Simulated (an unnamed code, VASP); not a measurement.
RuS: VASP and the unnamed code over several settings

```
Ru S
1.0
     0.00000    2.76430    2.76430
     2.76430    0.00000    2.76430
     2.76430    2.76430    0.00000
Ru S
1 1
Direct
  0.00000 0.00000 0.00000
  0.25000 0.25000 0.25000
```

The cell comes from a database or a generator and needn't be the stable form of this composition.

Single points on this cell with VASP 6.6.1 and the unnamed code. Each row is one pair of runs. Alike in all rows: k mesh: 6 × 6 × 6; smearing: gaussian, width 0.05 eV; VASP's potentials, cutoff: VASP PAW PBE potentials, release 64 (Ru_pv, S), 520 eV; the unnamed code's potentials, cutoff: unnamed-code PAW, 420 eV.

```tsv
level	spin	gap on the k mesh at the Fermi level (eV), VASP	gap on the k mesh at the Fermi level (eV), the unnamed code	pressure (GPa), VASP	pressure (GPa), the unnamed code	net moment per atom (μB), VASP	net moment per atom (μB), the unnamed code
PBEsol+U (Ru d U = 7 eV)	collinear, random start	none	none	1.0	2.9	1.00	1.00
PBEsol+U (Ru d U = 2 eV)	collinear, zero start	none	none	-21.0	-20.5	0.00	0.30
PBEsol+U (Ru d U = 2 eV)	collinear, random start	?	none	?	-20.5	?	0.30
PBEsol+U (Ru d U = 2 eV)	collinear, ferromagnetic start	none	none	-12.1	-11.2	1.00	1.00
```

Task: Fill in what VASP gave in row 3.

Result: gap on the k mesh at the Fermi level (eV): none; pressure (GPa): -20.3; net moment per atom (μB): 0.30.

A gap of «none» marks a metal or a gap that the smearing closes.

In some rows the two programs ended in different magnetic states.

Caveats: the total moment is fixed, so each spin has its own Fermi level (some rows); the PAW data sets were made with another functional, which shifts forces and pressure a little (VASP); the magnetic or orbital state may not be the lowest (unnamed code); the PAW data sets come from PBE, with cores solved anew for the run's functional, which leaves a small shift of forces and pressure (unnamed code); the thresholds are loose for stress (unnamed code).

Wall times: PBEsol+U single point in the unnamed code (4 runs), 2.5 to 8.7 s each on 2 threads of Arm Neoverse V1. The hosts were shared, so the times are rough. The unnamed code was a development build.
